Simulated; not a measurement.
System: CaCuOF, 4 atoms in the cell.

Computed with PBE+U, plane waves, PAW datasets (generated hard set).

Cutoff 700 eV; k-mesh 3×3×3 Γ-centred; Fermi–Dirac smearing of 0.15 eV; starting moments Cu1 0.5 μB; U(eff) = 7 eV on Cu d (Dudarev, default projectors).

```
Cu Ca O F
1.0
     1.60239   -0.85306    5.36999
    -0.01336    2.03766    5.43126
    -1.71868   -0.90478    5.39585
Cu Ca O F
1 1 1 1
Direct
  0.77089 0.59310 0.11043
  0.28681 0.04224 0.62355
  0.01890 0.90679 0.35303
  0.48837 0.32131 0.87903
```

**Question.** Would the cell expand or shrink if it were free to relax?

**Answer.** The pressure is 1.02 GPa, so at these settings the cell is compressed and would expand on average; the stress has mixed signs (xx, yy, zz: 8.61, 10.10, -15.64 GPa).

**Question.** Which atom feels the largest force? Give all forces.

**Answer.** O3, 2.562 eV/Å.

| atom | Fx (eV/Å) | Fy (eV/Å) | Fz (eV/Å) | moment (μB) |
| --- | --- | --- | --- | --- |
| Cu1 | -0.181 | 0.206 | -1.891 | 0.00 |
| Ca2 | 0.005 | 0.038 | 2.229 | 0.00 |
| O3 | -0.052 | -0.185 | -2.555 | 0.00 |
| F4 | 0.228 | -0.059 | 2.217 | 0.00 |

The stress includes the program's correction for the finite plane-wave basis.

All starting moments vanished in the run, so it ended non-magnetic; a magnetic state may lie lower. The k-mesh is coarse, so these values belong to this mesh and can lie far from the converged ones. The cell is a model and need not be the structure known for this compound.
